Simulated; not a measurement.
Input and steps of a relaxation of cell and atoms on Zn4TeO3 as one 8-atom ordering (P-43m) on the zincblende lattice (PBE). The start is a rough guess from atomic radii.

```yaml
crystal:
  lattice:
    - [4.4549501471, 0.0, 0.0]
    - [0.0, 4.4549501471, 0.0]
    - [0.0, 0.0, 4.4549501471]
  atoms:
    - { symbol: O, position: [0.5, 0.0, 0.0] }
    - { symbol: Zn, position: [0.25, 0.75, 0.75] }
    - { symbol: O, position: [0.0, 0.5, 0.0] }
    - { symbol: Zn, position: [0.75, 0.25, 0.75] }
    - { symbol: O, position: [0.0, 0.0, 0.5] }
    - { symbol: Zn, position: [0.75, 0.75, 0.25] }
    - { symbol: Te, position: [0.5, 0.5, 0.5] }
    - { symbol: Zn, position: [0.25, 0.25, 0.25] }
kpoints:
  mp_grid: { grid: [6, 6, 6] }
hamiltonian:
  xc: pbe
scf:
  occupations: { method: fermi_dirac, width: 0.02 }
relax:
  f_tol: 0.005
  cell: {}
```

The trajectory has 12 recorded frames, each with positions in Å and forces in eV/Å. Some frames, the last among them, repeat a geometry solved again on a basis re-selected at its cell; pressure is positive in compression.

Step 1: energy 0.0 meV/atom from step 1, largest force component 8.263 eV/Å, pressure +103.10 GPa
```xyz
8
Lattice="4.4550 0.0000 0.0000 0.0000 4.4550 0.0000 0.0000 0.0000 4.4550" Properties=species:S:1:pos:R:3:forces:R:3 pbc="T T T"
O     2.2275    0.0000    0.0000    0.0000    0.0000    0.0000
Zn    1.1137    3.3412    3.3412   -8.2630    8.2630    8.2630
O     0.0000    2.2275    0.0000    0.0000    0.0000    0.0000
Zn    3.3412    1.1137    3.3412    8.2630   -8.2630    8.2630
O     0.0000    0.0000    2.2275    0.0000    0.0000    0.0000
Zn    3.3412    3.3412    1.1137    8.2630    8.2630   -8.2630
Te    2.2275    2.2275    2.2275    0.0000    0.0000    0.0000
Zn    1.1137    1.1137    1.1137   -8.2630   -8.2630   -8.2630
```

Step 2: energy -1411.5 meV/atom from step 1, largest force component 1.780 eV/Å, pressure +34.44 GPa
```xyz
8
Lattice="4.6721 0.0000 0.0000 0.0000 4.6721 0.0000 0.0000 0.0000 4.6721" Properties=species:S:1:pos:R:3:forces:R:3 pbc="T T T"
O     2.3361    0.0000    0.0000    0.0000    0.0000    0.0000
Zn    1.0540    3.6181    3.6181   -1.7797    1.7797    1.7797
O     0.0000    2.3361    0.0000    0.0000    0.0000    0.0000
Zn    3.6181    1.0540    3.6181    1.7797   -1.7797    1.7797
O     0.0000    0.0000    2.3361    0.0000    0.0000    0.0000
Zn    3.6181    3.6181    1.0540    1.7797    1.7797   -1.7797
Te    2.3361    2.3361    2.3361    0.0000    0.0000    0.0000
Zn    1.0540    1.0540    1.0540   -1.7797   -1.7797   -1.7797
```

Step 3: energy -1636.6 meV/atom from step 1, largest force component 0.793 eV/Å, pressure +13.06 GPa
```xyz
8
Lattice="4.8205 0.0000 0.0000 0.0000 4.8205 0.0000 0.0000 0.0000 4.8205" Properties=species:S:1:pos:R:3:forces:R:3 pbc="T T T"
O     2.4102    0.0000    0.0000    0.0000    0.0000    0.0000
Zn    1.0607    3.7598    3.7598   -0.7926    0.7926    0.7926
O     0.0000    2.4102    0.0000    0.0000    0.0000    0.0000
Zn    3.7598    1.0607    3.7598    0.7926   -0.7926    0.7926
O     0.0000    0.0000    2.4102    0.0000    0.0000    0.0000
Zn    3.7598    3.7598    1.0607    0.7926    0.7926   -0.7926
Te    2.4102    2.4102    2.4102    0.0000    0.0000    0.0000
Zn    1.0607    1.0607    1.0607   -0.7926   -0.7926   -0.7926
```

Step 4: energy -1692.5 meV/atom from step 1, largest force component 0.229 eV/Å, pressure +2.22 GPa
```xyz
8
Lattice="4.9193 0.0000 0.0000 0.0000 4.9193 0.0000 0.0000 0.0000 4.9193" Properties=species:S:1:pos:R:3:forces:R:3 pbc="T T T"
O     2.4597    0.0000    0.0000    0.0000    0.0000    0.0000
Zn    1.0580    3.8613    3.8613   -0.2285    0.2285    0.2285
O     0.0000    2.4597    0.0000    0.0000    0.0000    0.0000
Zn    3.8613    1.0580    3.8613    0.2285   -0.2285    0.2285
O     0.0000    0.0000    2.4597    0.0000    0.0000    0.0000
Zn    3.8613    3.8613    1.0580    0.2285    0.2285   -0.2285
Te    2.4597    2.4597    2.4597    0.0000    0.0000    0.0000
Zn    1.0580    1.0580    1.0580   -0.2285   -0.2285   -0.2285
```

Step 5: energy -1695.4 meV/atom from step 1, largest force component 0.060 eV/Å, pressure +0.04 GPa
```xyz
8
Lattice="4.9406 0.0000 0.0000 0.0000 4.9406 0.0000 0.0000 0.0000 4.9406" Properties=species:S:1:pos:R:3:forces:R:3 pbc="T T T"
O     2.4703    0.0000    0.0000    0.0000    0.0000    0.0000
Zn    1.0524    3.8882    3.8882   -0.0605    0.0605    0.0605
O     0.0000    2.4703    0.0000    0.0000    0.0000    0.0000
Zn    3.8882    1.0524    3.8882    0.0605   -0.0605    0.0605
O     0.0000    0.0000    2.4703    0.0000    0.0000    0.0000
Zn    3.8882    3.8882    1.0524    0.0605    0.0605   -0.0605
Te    2.4703    2.4703    2.4703    0.0000    0.0000    0.0000
Zn    1.0524    1.0524    1.0524   -0.0605   -0.0605   -0.0605
```

Step 6: energy -1695.6 meV/atom from step 1, largest force component 0.006 eV/Å, pressure -0.06 GPa
```xyz
8
Lattice="4.9404 0.0000 0.0000 0.0000 4.9404 0.0000 0.0000 0.0000 4.9404" Properties=species:S:1:pos:R:3:forces:R:3 pbc="T T T"
O     2.4702    0.0000    0.0000    0.0000    0.0000    0.0000
Zn    1.0482    3.8922    3.8922   -0.0055    0.0055    0.0055
O     0.0000    2.4702    0.0000    0.0000    0.0000    0.0000
Zn    3.8922    1.0482    3.8922    0.0055   -0.0055    0.0055
O     0.0000    0.0000    2.4702    0.0000    0.0000    0.0000
Zn    3.8922    3.8922    1.0482    0.0055    0.0055   -0.0055
Te    2.4702    2.4702    2.4702    0.0000    0.0000    0.0000
Zn    1.0482    1.0482    1.0482   -0.0055   -0.0055   -0.0055
```

Step 7: energy -1695.7 meV/atom from step 1, largest force component 0.001 eV/Å, pressure -0.01 GPa
```xyz
8
Lattice="4.9397 0.0000 0.0000 0.0000 4.9397 0.0000 0.0000 0.0000 4.9397" Properties=species:S:1:pos:R:3:forces:R:3 pbc="T T T"
O     2.4699    0.0000    0.0000    0.0000    0.0000    0.0000
Zn    1.0475    3.8922    3.8922    0.0009   -0.0009   -0.0009
O     0.0000    2.4699    0.0000    0.0000    0.0000    0.0000
Zn    3.8922    1.0475    3.8922   -0.0009    0.0009   -0.0009
O     0.0000    0.0000    2.4699    0.0000    0.0000    0.0000
Zn    3.8922    3.8922    1.0475   -0.0009   -0.0009    0.0009
Te    2.4699    2.4699    2.4699    0.0000    0.0000    0.0000
Zn    1.0475    1.0475    1.0475    0.0009    0.0009    0.0009
```

Step 8: energy -1749.8 meV/atom from step 1, largest force component 0.014 eV/Å, pressure +4.26 GPa
```xyz
8
Lattice="4.9397 0.0000 0.0000 0.0000 4.9397 0.0000 0.0000 0.0000 4.9397" Properties=species:S:1:pos:R:3:forces:R:3 pbc="T T T"
O     2.4699    0.0000    0.0000    0.0000    0.0000    0.0000
Zn    1.0475    3.8922    3.8922    0.0143   -0.0143   -0.0143
O     0.0000    2.4699    0.0000    0.0000    0.0000    0.0000
Zn    3.8922    1.0475    3.8922   -0.0143    0.0143   -0.0143
O     0.0000    0.0000    2.4699    0.0000    0.0000    0.0000
Zn    3.8922    3.8922    1.0475   -0.0143   -0.0143    0.0143
Te    2.4699    2.4699    2.4699    0.0000    0.0000    0.0000
Zn    1.0475    1.0475    1.0475    0.0143    0.0143    0.0143
```

Step 9: energy -1756.0 meV/atom from step 1, largest force component 0.009 eV/Å, pressure +1.43 GPa
```xyz
8
Lattice="4.9855 0.0000 0.0000 0.0000 4.9855 0.0000 0.0000 0.0000 4.9855" Properties=species:S:1:pos:R:3:forces:R:3 pbc="T T T"
O     2.4928    0.0000    0.0000    0.0000    0.0000    0.0000
Zn    1.0613    3.9242    3.9242    0.0089   -0.0089   -0.0089
O     0.0000    2.4928    0.0000    0.0000    0.0000    0.0000
Zn    3.9242    1.0613    3.9242   -0.0089    0.0089   -0.0089
O     0.0000    0.0000    2.4928    0.0000    0.0000    0.0000
Zn    3.9242    3.9242    1.0613   -0.0089   -0.0089    0.0089
Te    2.4928    2.4928    2.4928    0.0000    0.0000    0.0000
Zn    1.0613    1.0613    1.0613    0.0089    0.0089    0.0089
```

Step 10: energy -1755.8 meV/atom from step 1, largest force component 0.009 eV/Å, pressure -0.48 GPa
```xyz
8
Lattice="5.0208 0.0000 0.0000 0.0000 5.0208 0.0000 0.0000 0.0000 5.0208" Properties=species:S:1:pos:R:3:forces:R:3 pbc="T T T"
O     2.5104    0.0000    0.0000    0.0000    0.0000    0.0000
Zn    1.0731    3.9477    3.9477   -0.0091    0.0091    0.0091
O     0.0000    2.5104    0.0000    0.0000    0.0000    0.0000
Zn    3.9477    1.0731    3.9477    0.0091   -0.0091    0.0091
O     0.0000    0.0000    2.5104    0.0000    0.0000    0.0000
Zn    3.9477    3.9477    1.0731    0.0091    0.0091   -0.0091
Te    2.5104    2.5104    2.5104    0.0000    0.0000    0.0000
Zn    1.0731    1.0731    1.0731   -0.0091   -0.0091   -0.0091
```

Step 11: energy -1756.2 meV/atom from step 1, largest force component 0.000 eV/Å, pressure -0.01 GPa
```xyz
8
Lattice="5.0117 0.0000 0.0000 0.0000 5.0117 0.0000 0.0000 0.0000 5.0117" Properties=species:S:1:pos:R:3:forces:R:3 pbc="T T T"
O     2.5058    0.0000    0.0000    0.0000    0.0000    0.0000
Zn    1.0697    3.9420    3.9420    0.0000    0.0000    0.0000
O     0.0000    2.5058    0.0000    0.0000    0.0000    0.0000
Zn    3.9420    1.0697    3.9420    0.0000    0.0000    0.0000
O     0.0000    0.0000    2.5058    0.0000    0.0000    0.0000
Zn    3.9420    3.9420    1.0697    0.0000    0.0000    0.0000
Te    2.5058    2.5058    2.5058    0.0000    0.0000    0.0000
Zn    1.0697    1.0697    1.0697    0.0000    0.0000    0.0000
```

Step 12: energy -1758.3 meV/atom from step 1, largest force component 0.000 eV/Å, pressure -0.01 GPa
```xyz
8
Lattice="5.0117 0.0000 0.0000 0.0000 5.0117 0.0000 0.0000 0.0000 5.0117" Properties=species:S:1:pos:R:3:forces:R:3 pbc="T T T"
O     2.5058    0.0000    0.0000    0.0000    0.0000    0.0000
Zn    1.0697    3.9420    3.9420   -0.0002    0.0002    0.0002
O     0.0000    2.5058    0.0000    0.0000    0.0000    0.0000
Zn    3.9420    1.0697    3.9420    0.0002   -0.0002    0.0002
O     0.0000    0.0000    2.5058    0.0000    0.0000    0.0000
Zn    3.9420    3.9420    1.0697    0.0002    0.0002   -0.0002
Te    2.5058    2.5058    2.5058    0.0000    0.0000    0.0000
Zn    1.0697    1.0697    1.0697   -0.0002   -0.0002   -0.0002
```

In 10 steps the volume changed by +42.4 %; between the first SCF and the last, each on a basis chosen for its cell, the energy fell by 1758 meV an atom. At the end: it is cubic, P-43m (No. 215); conventional cell a = 5.012 Å, 15.73 Å³ an atom. Around O lie 4 Zn at 2.09 Å; around Zn lie 3 O at 2.09 Å and 1 Te at 2.49 Å; around Te lie 4 Zn at 2.49 Å.

Run as `dft run input.yaml --threads 2 --pin off --max-ram 18432MiB --backend cpu --events-out ev --progress --plain --runs-dir out`.

Question: It ran on 2 threads of AMD EPYC 7R13 Processor (Zen 3) (shared host), load about 1.1 per core. About how long did it take, and what peak of host memory did it reach?

Answer: About 39 s, with a peak of 0.59 GiB.

Values at 0 K without nuclear motion; spin polarisation is off, and the phase may be a hypothetical one.
